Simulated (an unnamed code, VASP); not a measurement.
**BeH in VASP and in the unnamed code**

```xyz
2
Lattice="0.0000 1.9765 1.9765 1.9765 0.0000 1.9765 1.9765 1.9765 0.0000" Properties=species:S:1:pos:R:3 pbc="T T T"
Be    0.0000    0.0000    0.0000
H     1.9765    1.9765    1.9765
```

The cell was built by a generator and needn't be a form met in nature.

Alike in both runs: task single point; functional PBE; k mesh 8 × 8 × 8; occupations fermi-dirac, width 0.0368 eV; no spin polarisation.

|  | VASP | unnamed code |
| --- | --- | --- |
| version | VASP 6.6.1 | unnamed code |
| potentials or method | VASP PAW PBE potentials, release 64 (Be, H) | PAW plane waves |
| plane-wave cutoff (eV) | 520 | 420 |
| valence electrons in the cell | 3 | 3 |

|  | VASP | unnamed code | unnamed code less VASP |
| --- | --- | --- | --- |
| gap on the k mesh at the Fermi level (eV) | none | none | - |
| pressure (GPa) | -20.0 | -19.9 | +0.10 |

A gap of «none» marks a metal or a gap that the smearing closes.

Caveats: so large a pressure means that the cell lies far from this level's equilibrium, or that cutoff or potentials fall short (VASP).

Run times:

- unnamed code: 0.39 s of wall time on 1 thread of an Intel Xeon 6975P-C (Granite Rapids), started by `dft run input.yaml --threads 1 --pin off --max-ram 2560MiB --backend cpu --events-out ev --progress --plain --runs-dir out`.

Each time is that of a single run on a shared host, so it is rough. A time includes anything else that the run computed. The unnamed code was a development build. These times show the scale of the cost.
